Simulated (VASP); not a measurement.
SiTe2:

```
Si Te
1.0
     3.78286    0.00000    0.00000
    -1.89143    3.27605    0.00000
     0.00000    0.00000    6.75897
Si Te
1 2
Direct
  0.00000 0.00000 0.00000
  0.33333 0.66667 0.23848
  0.66667 0.33333 0.76152
```

The cell was built by a generator and needn't be a form met in nature.

Base run:

```yaml
Program: VASP 6.6.1
Functional: LDA
Potentials_or_basis: VASP PAW LDA potentials, release 64 (Si, Te)
Cutoff: 520 eV
k_mesh: 12 × 12 × 4
Occupations: fermi-dirac, width 0.02 eV
Spin: no spin polarisation
```

Its results: band gap on the k mesh none (metal or under the smearing width); pressure -1.9 GPa; largest force 0.009 eV/Å.

Problem. The run is repeated on the same cell with these changes: functional from LDA to PBE; potentials or basis from VASP PAW LDA potentials, release 64 (Si, Te) to VASP PAW PBE potentials, release 64 (Si, Te). What comes out?

Solution. Band gap on the k mesh none (metal or under the smearing width); pressure 1.4 GPa; largest force 0.162 eV/Å.

Caveats: this functional lacks dispersion, which binds the layers, so the pressure and a relaxed spacing across them are unreliable (some runs).

Wall-clock times with 3 atoms in the input: LDA single point, 37 s; PBE single point, 37 s. They ran on one MPI rank of AMD EPYC 9R14 (Zen 4). Launch command: `mpirun -np 1 vasp_std > vasp.out`. Each time covers all that its run computed. The hosts were shared with other jobs, which can slow a run.
